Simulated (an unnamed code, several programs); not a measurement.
Cd2TeO, ordered on the zincblende lattice (R3m) with 4 atoms a cell, relaxed with r2SCAN in the unnamed code (plane waves, PAW): the symmetry is R3m (No. 160, trigonal); conventional cell a = 4.014 Å, c = 20.960 Å, 24.37 Å³ an atom. O is surrounded by 4 Cd at 2.15–2.37 Å; Te is surrounded by 4 Cd at 2.76–2.86 Å; Cd is surrounded by 3 O at 2.37 Å and 1 Te at 2.86 Å; Cd is surrounded by 1 O at 2.15 Å and 3 Te at 2.76 Å. The cell was then scaled with its shape and fractional coordinates held, which makes it stiffer than a relaxed compression. No spin polarisation. The prototype was imposed, so other structures may be more stable.

```tsv
V (Å³/atom)	E (meV/atom)
22.905	19.25
24.367	0.00
25.098	4.08
25.829	15.44
```

Task: Pass a cubic E = c₀ + c₁u + c₂u² + c₃u³, with u = V − 24.550 Å³, through these points.

Result: c₀ = 0.26, c₁ = +2.877, c₂ = 7.789, c₃ = -0.5941 (meV and Å³).

Task: Where is the minimum, and what bulk modulus follows?

Result: dE/du = 0 at u = -0.181, so V₀ = 24.37 Å³. B = V₀ d²E/dV² = 24.37 × (2c₂ + 6c₃u) = 24.37 × 16.222 = 395 meV/Å³, and 1 meV/Å³ is 0.16022 GPa: 63 GPa. A third-order Birch-Murnaghan fit to all five points gives 24.37 Å³ and 63 GPa.

Task: Predict the energy and the pressure at the withheld volume, 23.636 Å³.

Result: With u = -0.914: E ≈ 4.59 meV and P = −dE/dV ≈ +2.06 GPa. The run gives 4.52 meV and, from its stress, +2.05 GPa.

Run times: 5 of the runs behind this (r2SCAN single point; inputs of 4 atoms) took 10 to 12 s of wall time each (median 11 s), on 2 threads of AMD EPYC 7R43 (Zen 3). Launch command: `dft run input.yaml --threads 2 --pin off --max-ram 2764MiB --backend cpu --events-out ev --progress --plain --runs-dir out`. The hosts were shared with other jobs. The unnamed code was a development build.
